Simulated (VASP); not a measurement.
The system is IrSe2.

```xyz
3
Lattice="5.0414 0.0000 0.0000 -2.5207 4.3659 0.0000 0.0000 0.0000 2.9571" Properties=species:S:1:pos:R:3 pbc="T T T"
Ir    0.0000    0.0000    0.0000
Se    2.5207    1.4553    1.4786
Se    0.0000    2.9106    1.4786
```

The cell was built by a generator and needn't be a form met in nature.

The cell isn't the ideal one: species swapped into the NbAu2 type (P6/mmm, No. 191).

| Property | Result |
| --- | --- |
| Program | VASP 6.6.1 |
| Task | relaxation of cell and atoms |
| Functional | PBE |
| Potentials or basis | VASP PAW PBE potentials, release 64 (Ir, Se) |
| Cutoff | 600 eV |
| k mesh | 6 × 6 × 6 |
| Occupations | gaussian, width 0.1 eV |
| Spin | collinear spin, typed start |
| Starting moments | [1.0, 0.0, 0.0] μB |

At the start: pressure -13.9 GPa; volume 21.70 Å³/atom.

Task: How do energy, volume and symmetry change on relaxing?

Result: Over 8 steps the energy falls by 219.8 meV/atom and the volume is 17.82 Å³/atom (-17.8 %); space group P6/mmm (No. 191, to 0.05 Å); moment 0.00 μB per cell.

The path:
```tsv
step	energy change (eV)	largest force (eV/Å)	pressure (GPa)	volume (Å³)
1	0.0000	0.0000	-13.91	65.09
2	-0.4164	0.0000	14.04	48.91
3	-0.6018	0.0000	0.10	53.76
4	-0.6559	0.0000	0.69	53.17
5	-0.6579	0.0000	0.94	53.05
6	-0.6580	0.0000	1.03	53.03
7	-0.6583	0.0000	-0.88	53.87
8	-0.6594	0.0000	0.00	53.47
```

Final structure:
```cif
data_structure
_symmetry_space_group_name_H-M 'P 1'
_symmetry_Int_Tables_number 1
_cell_length_a 4.6246
_cell_length_b 4.6246
_cell_length_c 2.8870
_cell_angle_alpha 90.000
_cell_angle_beta 90.000
_cell_angle_gamma 120.000
_cell_volume 53.47
loop_
_atom_site_label
_atom_site_type_symbol
_atom_site_fract_x
_atom_site_fract_y
_atom_site_fract_z
_atom_site_occupancy
Ir1 Ir 0.00000 0.00000 0.00000 1
Se1 Se 0.66667 0.33333 0.50000 1
Se2 Se 0.33333 0.66667 0.50000 1
```

Caveat: the volume moved by over 15 % at a fixed basis, so the end points are rough.

Time and hardware: the PBE cell relaxation behind this (3 atoms in its input) took 3.5 min of wall time on one MPI rank of Intel Xeon Platinum 8559C (Emerald Rapids). The command was `mpirun -np 1 vasp_std > vasp.out`. The host was shared with other jobs.
